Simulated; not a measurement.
**Calculated electric field gradients for CdS under strain**

The cell is a COD entry, relaxed with PBE at fixed cell and then changed (z stretched by 2 %, ions relaxed).

```
CELL_PARAMETERS angstrom
4.15000 0.00000 0.00000
-2.07500 3.59401 0.00000
0.00000 0.00000 6.87174
ATOMIC_POSITIONS crystal
Cd 0.33333 0.66667 0.00116
Cd 0.66667 0.33333 0.50116
S 0.33333 0.66667 0.37384
S 0.66667 0.33333 0.87384
```

Atoms are numbered from 1 in the order listed; like atoms form one site, named after its first atom.

Method: Kohn–Sham DFT, PBE, plane waves and PAW, scalar-relativistic, 420 eV cutoff, Γ-centred 12×12×7 k-points, Fermi–Dirac smearing 0.02 eV.

Conventions: |V_zz| ≥ |V_yy| ≥ |V_xx|, η = (V_xx − V_yy)/V_zz, C_Q = eQV_zz/h. Directions are in the Cartesian axes of the cell vectors above, for the atom listed; none is given where the gradient is under 0.02 or η is above 0.95.

```csv
site,first atom,first shell,V_zz (10²¹ V/m²),η,"direction of V_zz (x, y, z)"
Cd,1,4 S at 2.55–2.56 Å,0.19,0.00,0.00 0.00 1.00
S,3,4 Cd at 2.55–2.56 Å,0.57,0.00,0.00 0.00 1.00
```

An axis of threefold or higher order runs through Cd and S, so V_zz lies along it and η is zero.

Without spin–orbit coupling (the program notes it for Cd) the gradients can shift by some per cent, and by up to a factor of two, as the program warns.

The relaxation (3 steps) took 25 s of wall time (23 s of CPU time) and 0.58 GiB at its peak, on 1 thread of AMD EPYC 9R14 (Zen 4) (x86_64; 16 cores open to the job, memory cap 3.0 GiB, no GPU), a shared host with a load of 0.2 a core.
